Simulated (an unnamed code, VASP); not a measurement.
## Fe: VASP beside the unnamed code

Contents of INCAR:

```
  PREC = Accurate
  ENCUT = 600
  EDIFF = 1E-6
  ISMEAR = -1
  SIGMA = 0.1
  LREAL = False
  LASPH = True
  NELM = 100
  ALGO = Normal
  ISIF = 3
  LWAVE = False
  LCHARG = False
  GGA = PS
  IBRION = 2
  NSW = 80
  EDIFFG = -0.01
```

File KPOINTS:

```
regular mesh
0
Gamma
  13 13 13
```

The input POSCAR:

```
Fe
1.0
    2.3342634294      0.0000000000      0.0000000000
    0.0000000000      2.3342634294      0.0000000000
    0.0000000000      0.0000000000      2.3342634294
Fe
1
Direct
    0.0000000000      0.0000000000      0.0000000000
```

Input for the unnamed code:

```yaml
crystal:
  lattice:
    - [2.3342634294, 0.0, 0.0]
    - [0.0, 2.3342634294, 0.0]
    - [0.0, 0.0, 2.3342634294]
  atoms:
    - { symbol: Fe, position: [0.0, 0.0, 0.0] }
hamiltonian:
  xc: pbesol
  pseudopotentials:
    kind: paw
    paw:
      Fe: "pseudopotentials/Fe.paw"
basis:
  ecutwfc: 420
  fft_grid_basis: typed
kpoints:
  mp_grid: { grid: [13, 13, 13], shift: [0, 0, 0] }
magnetization:
  spin_polarized: false
scf:
  occupations: { method: fermi_dirac, width: 0.1 }
relax:
  max_steps: 60
  f_tol: 0.01
  cell: {}
output:
  write_density: true
  write_potential: true
  elf: true
  volumetric_format: npy
```

The cell was built by a generator and needn't be a form met in nature.

Alike in both runs: task relaxation of cell and atoms; functional PBEsol; k mesh 13 × 13 × 13; occupations fermi-dirac, width 0.1 eV; no spin polarisation.

|  | VASP | unnamed code |
| --- | --- | --- |
| version | VASP 6.6.1 | unnamed code |
| potentials or method | VASP PAW PBE potentials, release 64 (Fe) | plane waves (420 eV) with PAW, scalar-relativistic |
| plane-wave cutoff (eV) | 600 | 420 |
| valence electrons in the cell | 8 | 16 |

|  | VASP | unnamed code | unnamed code less VASP |
| --- | --- | --- | --- |
| relaxed volume (Å³/atom) | 11.15 | 11.19 | +0.038 |
| relaxed cell length with the largest relative difference (Å) | 2.234 | 2.237 | +0.0025 |
| energy change over the relaxation (meV/atom) | -125 | -119 | +5.7 |

The two sets of potentials don't hold the same shells in valence. The unnamed code warned: «pseudo_functional_mismatch».

Caveats: the PAW data sets were made with another functional, which shifts forces and pressure a little (VASP); the run has no spin polarisation. Spin polarisation is off, so any magnetic state and its effect on volume and gap are missing.

How long it took:

- unnamed code: 7.7 s of wall time on 2 threads of an Intel Xeon Platinum 8175M (Skylake/Cascade Lake).

Each run was timed once on a shared host, so it is rough. The unnamed code's time covers its whole relaxation, of 6 steps. The unnamed code was a development build. These times show the scale of the cost.
